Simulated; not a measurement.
An input:

```yaml
crystal:
  lattice:
    - [0.0, 2.9874204201, 2.9874204201]
    - [2.9874204201, 0.0, 2.9874204201]
    - [2.9874204201, 2.9874204201, 0.0]
  atoms:
    - { symbol: Zn, position: [0.125, 0.125, 0.125] }
    - { symbol: Zn, position: [0.875, 0.875, 0.875] }
hamiltonian:
  xc: blyp
  pseudopotentials:
    kind: paw
    paw:
      Zn: "pseudopotentials/Zn.paw"
basis:
  ecutwfc: 420
  fft_grid_basis: typed
kpoints:
  mp_grid: { grid: [10, 10, 10], shift: [0, 0, 0] }
magnetization:
  spin_polarized: false
scf:
  occupations: { method: fermi_dirac, width: 0.1 }
  lower_state_search: "off"
output:
  stress: true
```

and its output:

```
Engine: dft, x86_64-unknown-linux-gnu
Pseudopotentials: kind: paw
Pseudopotential: Zn, paw, valence charge 12, recommended cutoff 420 eV (normal) 
Functional definition: BLYP
  parameter beta = 0.0042
  parameter a = 0.04918
  parameter b = 0.132
  parameter c = 0.2533
  parameter d = 0.349
  exchange = b88_x(beta = beta)
  correlation = lyp_c(a = a, b = b, c = c, d = d)
Crystal: 2 atoms, lattice volume = 53.324 Å³
Basis set: ecut = 420 eV, 1037 PW (Γ), exchange–correlation on 60×60×60 points (8 copies of the dense FFT grid, shifted against one another)
Bands: 16, of which v1, the nominal top of the filled ones, is band 12 counted from 1 (11 counted from 0)
Symmetry: 48 space group operations
Space group: Fd-3m (ITA 227), of the structure as read, at distance tolerance 3.8e-5 Å
k-points: 47 of 1000
Non-local potential: Zn, projectors of the file, l = 0: 2, l = 1: 2, l = 2: 3, l = 3: 1
PAW form: soft (Blöchl's): semilocal exchange-correlation on the pseudo side does not see the compensation charge
PAW frozen core: Zn, regenerated for the run's functional, and the local potential with it (the file was generated under x = pbe(κ = 0.804, μ = 0.2195149727645171), c = pbe(β = 0.06672455060314922))
PAW one-centre angular grid: Zn, 590 points (default); XC on 64 Gauss nodes
Initial density: superposition of atomic densities (neutral atoms: chi_scale 0, normalization atom), corrected by the library's trained network
Initial wavefunctions: pseudopotential atomic-orbital guess
Functional: x = b88, c = lyp
SCF iter   1: F=—  HF=-6656.625391 eV  |F-HF|=—  |Δ(HF+E_count)|=         —  Δρ=3.74e-3  dr2=1.38e-2  ethr=1.77e-3  ⟨swp⟩=5.4  Hψ=3609  notcnv=0
SCF iter   2: F=—  HF=-6656.621379 eV  |F-HF|=—  |Δ(HF+E_count)|=   4.01e-3  Δρ=3.04e-3  dr2=2.84e-3  ethr=5.76e-5  ⟨swp⟩=2.5  Hψ=1620  notcnv=0
SCF iter   3: F=—  HF=-6656.623324 eV  |F-HF|=—  |Δ(HF+E_count)|=   1.95e-3  Δρ=3.40e-3  dr2=3.82e-3  ethr=1.18e-5  ⟨swp⟩=2.0  Hψ=1385  notcnv=0
SCF iter   4: F=—  HF=-6656.621323 eV  |F-HF|=—  |Δ(HF+E_count)|=   2.00e-3  Δρ=8.15e-4  dr2=2.13e-4  ethr=1.18e-5  ⟨swp⟩=2.0  Hψ=1306  notcnv=0
SCF iter   5: F=—  HF=-6656.621286 eV  |F-HF|=—  |Δ(HF+E_count)|=   3.63e-5  Δρ=7.89e-5  dr2=4.29e-6  ethr=8.88e-7  ⟨swp⟩=2.0  Hψ=1594  notcnv=0
SCF iter   6: F=—  HF=-6656.621292 eV  |F-HF|=—  |Δ(HF+E_count)|=   5.16e-6  Δρ=1.54e-5  dr2=9.25e-8  ethr=4.17e-10  ⟨swp⟩=3.6  Hψ=3069  notcnv=0
SCF iter   7: F=-6656.621292 eV  HF=-6656.621292 eV  |F-HF|=3.10e-10  |Δ(HF+E_count)|=   4.82e-8  Δρ=3.22e-6  dr2=3.63e-9  ethr=3.85e-10  ⟨swp⟩=2.1  Hψ=2851  notcnv=0
SCF 1 converged in 7 iterations: F = -6656.621292 eV  dr2 = 3.63e-9
SCF converged after 7 iterations
Free energy (F): -6656.621292 eV
Harris-Foulkes:  -6656.621292 eV  (|F-HF|=3.10e-10)
Internal energy: -6656.585132 eV  (E = F + TS)
E sigma→0 (E₀):  -6656.603212 eV
Entropy (-TS):   -0.036160 eV (-18.080 meV/atom)
Fermi energy:    4.985702 eV
--- Per-component energies (eV) ---
  E_band       = -38.111026
  E_kinetic    = 260.502962
  E_local      = -4008.196456  (includes V_loc(G=0)·N_el)
  E_nonlocal   = 1215.367572
  E_hartree    = 1687.163036
  E_xc         = -271.167051
  E_vxc        = -99.766537  (∫ρ·V_xc dr)
  E_paw        = -3670.652565  (= ΣΔE_a)
  E_vpaw       = -780.347971  (= ΣTr[D̂ρ^β])
  E_aug_tail   = -0.000764  (compensation charges beyond the density's cutoff)
  E_ewald      = -1869.470622
  E_core_change = -0.131244  (= ΣΔE_core)
  E_smearing   = -0.036160  (= −TS)
  E_closure    = -0.000000  (closes the sum)
  Σ components = -6656.621292   (vs F -6656.621292, Δ=0.00e0)
--- Stress (GPa, compression-positive) ---
        0.738538       0.000000      -0.000000
        0.000000       0.738538       0.000000
       -0.000000      -0.000000       0.738538
  P = ⅓ Tr σ = 0.7385 GPa (7.385 kbar)
```

Launched by

```sh
dft run input.yaml --threads 2 --pin off --max-ram 5120MiB --backend cpu --events-out ev --progress --plain --runs-dir out
```

On 2 threads of Intel(R) Xeon(R) 6975P-C (Granite Rapids) (shared host) this took about 0.87 s of wall time and 1.5 s of CPU time.
